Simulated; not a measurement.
All numbers below come from DFT PBE, scalar-relativistic, plane waves, PAW. Settings: cutoff 420 eV, Γ-centred meshes spaced at most about 0.3 Å⁻¹, and about 0.25 Å⁻¹ or finer for metals (2π included), Gaussian smearing. No spin polarisation.

Each guess is relaxed in cell and atoms at zero pressure, on a coarse mesh first where it starts far from rest and then on a converged one. The steps can't lower the symmetry of the start, but it can rise. Energies are static (0 K, no zero-point motion).

Two unrelaxed guesses for MgZnTe₃:

A.

```
CELL_PARAMETERS angstrom
3.61135 2.08501 2.87118
-3.61135 2.08501 2.87118
0.00000 -4.17003 2.87118
ATOMIC_POSITIONS crystal
Mg 0.50000 0.50000 0.50000
Zn 0.00000 0.00000 0.00000
Te 0.07803 0.50000 0.92197
Te 0.92197 0.07803 0.50000
Te 0.50000 0.92197 0.07803
```

B.

```
CELL_PARAMETERS angstrom
4.87489 0.00000 0.00000
0.00000 4.87489 0.00000
0.00000 0.00000 4.87205
ATOMIC_POSITIONS crystal
Mg 0.00000 0.00000 0.99597
Zn 0.50000 0.50000 0.49873
Te 0.50000 0.00000 0.49768
Te 0.00000 0.50000 0.49768
Te 0.50000 0.50000 0.99841
```

Task: Which guess leads to the lower structure, and by how much?

Result: A ends lower, by 157 meV/atom. A: R32 at 25.9 Å³/atom → R32 at 32.2 Å³/atom; B: P4mm at 23.2 Å³/atom → P4mm at 34.7 Å³/atom. Counting Te atoms around Mg and Zn (those within 1.25 times the shortest such distance or 1.15 times the sum of covalent radii, 1.27 where that leaves under three; a plus sign parts nearer from farther groups), the end of A has Mg 3, Zn 6 and the end of B has Mg 4, Zn 1+5. End of A. Conventional cell: a = 7.634 Å, c = 9.563 Å. Mg is surrounded by 3 Te at 2.77 Å; around Zn lie 6 Te at 2.92 Å; around Te lie 1 Mg at 2.77 Å, 2 Zn at 2.92 Å and 2 Te at 3.21 Å. End of B. Conventional cell: a = 5.586 Å, c = 5.558 Å. Around Mg lie 4 Te at 2.84 Å; Zn has 1 Te at 2.64 Å and 5 Te at 2.92–2.94 Å; Te on a site of symmetry 2mm is surrounded by 2 Mg at 2.84 Å, 2 Zn at 2.94 Å and 2 Te at 3.43 Å; 1 more site not described.

Ends held by symmetry can be saddle points. These runs have no spin–orbit coupling, which can matter for Te.
